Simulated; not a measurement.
MgHgSe2, ordered on the zincblende lattice (R3m) with 4 atoms a cell, relaxed with r2SCAN, was run in a plane-wave code under altered settings. All numbers are computed, without spin polarisation but where a row says otherwise.

```
Mg Hg Se
1.0
     2.15179    1.24234    6.95213
    -2.15179    1.24234    6.95213
     0.00000   -2.48468    6.95213
Mg Hg Se
1 1 2
Direct
  0.00210 0.00210 0.00210
  0.49894 0.49894 0.49894
  0.37070 0.37070 0.37070
  0.87826 0.87826 0.87826
```

The base run's other keys:
```yaml
kpoints:
  mp_grid: { grid: [4, 4, 4] }
hamiltonian:
  xc: hse06
scf:
  occupations: { method: fixed }
  n_extra_bands: 5
```

It takes 20 iterations with 2159 plane waves at 420 eV and 13 k points, and leaves a mean stress of +0.04 GPa. The gap over this mesh is 1.099 eV.

Outcomes, with energy and stress as changes against the base:
```csv
setting,outcome,ΔF (meV/atom),Δ mean stress (GPa),gap on the mesh (eV),iterations
"PBE hybrid, exx coeff 0.75, omega 0.1 1/Å",converged,–,-2.6,4.090,26
"PBE hybrid, exx coeff 0.1, omega 0.5 1/Å",converged,–,+1.1,0.437,15
scf.occupations: methfessel_paxton 0.001,converged,0.0,0.0,1.099,20
scf.occupations: gaussian 0.5,converged,-0.3,0.0,1.093,22
```
A dash marks a value that wasn't obtained or can't be compared. Stress is positive in compression.

- PBE hybrid, exx coeff 0.75, omega 0.1 1/Å. That is 75 % exact exchange, screened with ω = 0.1 1/Å, against HSE06's 25 % screened at 0.208 1/Å. The mean stress moves by -2.6 GPa and the gap on the mesh by +2.991 eV (to 4.090). Totals of different functionals aren't comparable. The program warns that on this mesh the truncation of the exchange isn't bounded, so part of the change can be an error of the mesh.
- PBE hybrid, exx coeff 0.1, omega 0.5 1/Å. That is 10 % exact exchange, screened with ω = 0.5 1/Å, against HSE06's 25 % screened at 0.208 1/Å. The mean stress moves by +1.1 GPa and the gap on the mesh by -0.662 eV (to 0.437). Totals of different functionals aren't comparable.
- scf.occupations: gaussian 0.5. The free energy moves by -0.3 meV an atom, the mean stress by 0.0 GPa and the gap on the mesh by -0.006 eV (to 1.093). The term −TS is -1.6 meV an atom. The width begins to be felt.

Within 1 meV an atom, 0.1 GPa and 0.005 eV of the base stay: scf.occupations: methfessel_paxton 0.001.

Spin-orbit coupling is left out; in compounds of Pb, Bi, Tl or Hg it can lower a gap by up to about 1 eV, split its edges or invert the bands.

The program warns that its thresholds are loose for a hybrid's stress.

Cost: 5 timed runs behind this (inputs of 4 atoms) took 41 to 63 s of wall time each (median 47 s), on 4 threads (processor not recorded). For example: HSE06 single point, 48 s. Launch command: `dft run input.yaml --threads 4 --pin off --max-ram 3686MiB --backend cpu --events-out ev --progress --plain --runs-dir out`. The program was a development build.
